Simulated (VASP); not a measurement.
# Pt: equation of state in the RPA

Pt, Im-3m (no. 229), 1 atom in the cell. PBE, RPA total energies; PAW potentials Pt_GW (PBE set).

k mesh of the exchange step: 10 × 10 × 10; Volumes (share of the given one): 0.92, 0.96, 1, 1.04, 1.08.

## Input

INCAR.step1:
```
ALGO     = Normal         # electronic algorithm
EDIFF    = 1E-8           # SCF threshold, eV
ENCUT    = 250            # plane-wave cutoff, eV
GGA      = PE             # functional
ISMEAR   = 0              # smearing method
KPAR     = 8            
LASPH    = True           # aspherical terms in the spheres
LCHARG   = False          # write CHGCAR
LREAL    = False          # projectors in reciprocal space
LWAVE    = True           # write WAVECAR
PREC     = Accurate       # precision mode
SIGMA    = 0.1            # smearing width, eV
```

INCAR.step2, as INCAR.step1 but for:
```
- ALGO = Normal
- LWAVE = True
+ AEXX = 1.0
+ AGGAC = 0.0
+ ALDAC = 0.0
+ ALGO = Eigenval
+ LHFCALC = True
+ LWAVE = False
+ NELM = 1
+ PRECFOCK = Fast
```

INCAR.step3:
```
ALGO     = ACFDT          # electronic algorithm
EDIFF    = 1E-8           # SCF threshold, eV
ENCUT    = 250            # plane-wave cutoff, eV
ESF_SPLINES= True         
GGA      = PE             # functional
ISMEAR   = 0              # smearing method
LASPH    = True           # aspherical terms in the spheres
LCHARG   = False          # write CHGCAR
LREAL    = False          # projectors in reciprocal space
LWAVE    = False          # write WAVECAR
NOMEGA   = 16             # frequency points
PREC     = Accurate       # precision mode
PRECFOCK = Fast         
SIGMA    = 0.1            # smearing width, eV
```

KPOINTS:
```
k-points
0
Gamma
  10 10 10
```

POSCAR.step1:
```
Pt
1.0
   -1.5407946703      1.5407946703      1.5407946703
    1.5407946703     -1.5407946703      1.5407946703
    1.5407946703      1.5407946703     -1.5407946703
Pt
1
Direct
    0.0000000000      0.0000000000      0.0000000000
```

POSCAR.step4:
```
Pt
1.0
   -1.5628089970      1.5628089970      1.5628089970
    1.5628089970     -1.5628089970      1.5628089970
    1.5628089970      1.5628089970     -1.5628089970
Pt
1
Direct
    0.0000000000      0.0000000000      0.0000000000
```

POSCAR.step7:
```
Pt
1.0
   -1.5842200000      1.5842200000      1.5842200000
    1.5842200000     -1.5842200000      1.5842200000
    1.5842200000      1.5842200000     -1.5842200000
Pt
1
Direct
    0.0000000000      0.0000000000      0.0000000000
```

POSCAR.step10:
```
Pt
1.0
   -1.6050673907      1.6050673907      1.6050673907
    1.6050673907     -1.6050673907      1.6050673907
    1.6050673907      1.6050673907     -1.6050673907
Pt
1
Direct
    0.0000000000      0.0000000000      0.0000000000
```

POSCAR.step13:
```
Pt
1.0
   -1.6253868565      1.6253868565      1.6253868565
    1.6253868565     -1.6253868565      1.6253868565
    1.6253868565      1.6253868565     -1.6253868565
Pt
1
Direct
    0.0000000000      0.0000000000      0.0000000000
```

Commands (each step's output is kept before the next begins):
```
cat potpaw_PBE.64/Pt_GW/POTCAR > POTCAR
cp INCAR.step1 INCAR
cp POSCAR.step1 POSCAR
mpirun -np 8 vasp_std > vasp.out
cp INCAR.step2 INCAR
mpirun -np 8 vasp_std > vasp.out
rm WAVECAR CHG
cp INCAR.step3 INCAR
mpirun -np 8 vasp_std > vasp.out
rm WAVECAR CHG
cp INCAR.step1 INCAR
cp POSCAR.step4 POSCAR
mpirun -np 8 vasp_std > vasp.out
cp INCAR.step2 INCAR
mpirun -np 8 vasp_std > vasp.out
rm WAVECAR CHG
cp INCAR.step3 INCAR
mpirun -np 8 vasp_std > vasp.out
rm WAVECAR CHG
cp INCAR.step1 INCAR
cp POSCAR.step7 POSCAR
mpirun -np 8 vasp_std > vasp.out
cp INCAR.step2 INCAR
mpirun -np 8 vasp_std > vasp.out
rm WAVECAR CHG
cp INCAR.step3 INCAR
mpirun -np 8 vasp_std > vasp.out
rm WAVECAR CHG
cp INCAR.step1 INCAR
cp POSCAR.step10 POSCAR
mpirun -np 8 vasp_std > vasp.out
cp INCAR.step2 INCAR
mpirun -np 8 vasp_std > vasp.out
rm WAVECAR CHG
cp INCAR.step3 INCAR
mpirun -np 8 vasp_std > vasp.out
rm WAVECAR CHG
cp INCAR.step1 INCAR
cp POSCAR.step13 POSCAR
mpirun -np 8 vasp_std > vasp.out
cp INCAR.step2 INCAR
mpirun -np 8 vasp_std > vasp.out
rm WAVECAR CHG
cp INCAR.step3 INCAR
mpirun -np 8 vasp_std > vasp.out
```

## Result

- RPA volume at rest (Å³/atom): 15.45
- RPA bulk modulus (GPa): 245
- PBE volume at rest (Å³/atom): 15.81
- PBE bulk modulus (GPa): 237
- Exact exchange without correlation: volume at rest (Å³/atom): 15.61
- Exact exchange without correlation: bulk modulus (GPa): 256

Energy against volume (meV/atom, each curve from its lowest point):

| Volume (Å³/atom) | PBE | Exact exchange, no correlation | RPA total |
|---|---|---|---|
| 14.63 | 74.9 | 51.1 | 34.5 |
| 15.27 | 14.4 | 2.7 | 0 |
| 15.9 | 0 | 0 | 7.9 |
| 16.54 | 22.4 | 36.7 | 50.7 |
| 17.18 | 74.2 | 101.2 | 121 |

VASP 6.6.1 took 941 s on 8 cores (Intel Xeon 6975P-C (Granite Rapids)), a shared host.
